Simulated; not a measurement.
All numbers below come from DFT PBE, scalar-relativistic, plane waves, PAW, and for the lanthanide a 4f-in-core norm-conserving potential. All cells share a 630 eV cutoff and Γ-centred k meshes spaced about 0.3 Å⁻¹ or finer (0.25 for metals, 2π included). No spin polarisation.

All energies are static (0 K, no zero-point motion).

Two forms of DyMgF were relaxed alike.

1.

```
CELL_PARAMETERS angstrom
3.24390 0.00000 0.00000
0.00000 5.82200 0.00000
0.00000 0.00000 6.59380
ATOMIC_POSITIONS crystal
Dy 0.00000 0.00000 0.91115
Dy 0.50000 0.50000 0.08885
Mg 0.00000 0.50000 0.65253
Mg 0.50000 0.00000 0.34747
F 0.00000 0.00000 0.54798
F 0.50000 0.50000 0.45202
```

2.

```
CELL_PARAMETERS angstrom
3.41098 0.00000 0.00000
-1.70549 2.95400 0.00000
0.00000 0.00000 6.26352
ATOMIC_POSITIONS crystal
Dy 0.00000 0.00000 0.28001
Mg 0.66667 0.33333 0.86653
F 0.66667 0.33333 0.54111
```

Problem. Which is lower in energy, and by how much?

Solution. Cell 1 is lower, by 8 meV/atom. Cell 1 has space group Pmmn (No. 59), 20.8 Å³/atom and no gap on its mesh; cell 2 has space group P3m1 (No. 156), 21.0 Å³/atom and no gap. Counting F atoms around Dy and Mg (those within 1.25 times the shortest such distance or 1.15 times the sum of covalent radii), cell 1 has Dy 1, Mg 2 and cell 2 has Dy 3, Mg 1. In cell 1, around Dy lie 1 F at 2.39 Å, 2 Dy at 3.24 Å, 4 Mg at 3.30–3.37 Å and 4 Dy at 3.53 Å; Mg is surrounded by 2 F at 2.09 Å, 2 F at 2.99 Å, 2 Mg at 3.24 Å and 4 Dy at 3.30–3.37 Å; F has 2 Mg at 2.09 Å and 1 Dy at 2.39 Å. In cell 2, Dy is surrounded by 3 F at 2.56 Å, 3 Mg at 3.25 Å and 6 Dy at 3.41 Å; Mg has 1 F at 2.04 Å and 3 Dy at 3.25 Å; F is surrounded by 1 Mg at 2.04 Å and 3 Dy at 2.56 Å. Both come from trial cells of a structure search, whose lowest cell (P4/nmm, 21.0 Å³/atom) lies 59 meV/atom below the lower of the two.

For metals, differences of a few meV/atom aren't resolved. Cells relaxed within their symmetry can be saddle points. Some types were kept out of the candidates beforehand, so the set may lack a known form.

The lanthanide is trivalent by construction, without f bands, f moments or other valences.

Time and hardware: 3 of the runs behind this (PBE cell relaxation; inputs of 3 to 6 atoms) took 2.9 to 4.6 min of wall time each, on one thread of AMD EPYC 7R43 (Zen 3). Launch command: `dft run input.yaml --threads 1 --pin off --max-ram 2816MiB --backend cpu --events-out ev --progress --plain --runs-dir out`. The hosts were shared with other jobs. The program was a development build.
